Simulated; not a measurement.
Theory: DFT PBE, scalar-relativistic, plane waves, PAW. All cells share a 420 eV cutoff and Γ-centred k meshes spaced about 0.3 Å⁻¹ or finer (0.25 for metals, 2π included). No spin polarisation.

Structures of Si3B, relaxed with PBE:

#1.

```cif
data_structure
_symmetry_space_group_name_H-M 'P-4m2'
_symmetry_Int_Tables_number 115
_cell_length_a 3.4269
_cell_length_b 3.4269
_cell_length_c 5.4511
_cell_angle_alpha 90.000
_cell_angle_beta 90.000
_cell_angle_gamma 90.000
_cell_volume 64.02
loop_
_atom_site_label
_atom_site_type_symbol
_atom_site_symmetry_multiplicity
_atom_site_Wyckoff_symbol
_atom_site_fract_x
_atom_site_fract_y
_atom_site_fract_z
_atom_site_occupancy
Si1 Si 2 g 0.50000 0.00000 0.80449 1
Si2 Si 1 c 0.50000 0.50000 0.50000 1
B1 B 1 a 0.00000 0.00000 0.00000 1
```

#2.

```cif
data_structure
_symmetry_space_group_name_H-M 'R-3m:H'
_symmetry_Int_Tables_number 166
_cell_length_a 3.5453
_cell_length_b 3.5453
_cell_length_c 36.4915
_cell_angle_alpha 90.000
_cell_angle_beta 90.000
_cell_angle_gamma 120.000
_cell_volume 397.21
loop_
_atom_site_label
_atom_site_type_symbol
_atom_site_symmetry_multiplicity
_atom_site_Wyckoff_symbol
_atom_site_fract_x
_atom_site_fract_y
_atom_site_fract_z
_atom_site_occupancy
Si1 Si 6 c 0.33333 0.66667 0.95956 1
Si2 Si 6 c 0.00000 0.00000 0.77239 1
Si3 Si 6 c 0.66667 0.33333 0.80118 1
B1 B 6 c 0.00000 0.00000 0.97693 1
```

With PBE the energies per atom relative to #1 are: #2 +114 meV.

Task: What do the differences become with r2SCAN (500 eV) at these PBE geometries?

Result: The order stays #1 < #2.

```csv
cell,group,"coarse PBE screen (meV/atom, to 10)","PBE, fine mesh (meV/atom)",r2SCAN at the PBE cell (meV/atom),r2SCAN pressure (GPa),gap PBE (eV),gap r2SCAN (eV)
#1,P-4m2,0,0,0,-1.2,0.00,0.00
#2,R-3m,120,114,119,-1.1,0.00,0.00
```

Energies count from #1, gaps are read on the mesh, and pressure is positive in compression.

Even the lowest cell shown lies +0.18 eV/atom against the elements' standard structures at this level. With atoms moved at random, #1 ended within 5 meV/atom of its own energy, in a cell of lower symmetry. Other cells relaxed within their symmetry can be saddle points.

Wall time of the runs with 4 to 8 atoms in the input, where recorded: r2SCAN single point (2 runs), 21 to 75 s each; PBE cell relaxation (2 runs), 44 s to 2.4 min each. They ran on one thread of Arm Neoverse V2. Launch command: `dft run input.yaml --threads 1 --pin off --max-ram 2560MiB --backend cpu --events-out ev --progress --plain --runs-dir out`. This isn't a like-for-like benchmark. The hosts were shared, and the program was a development build.
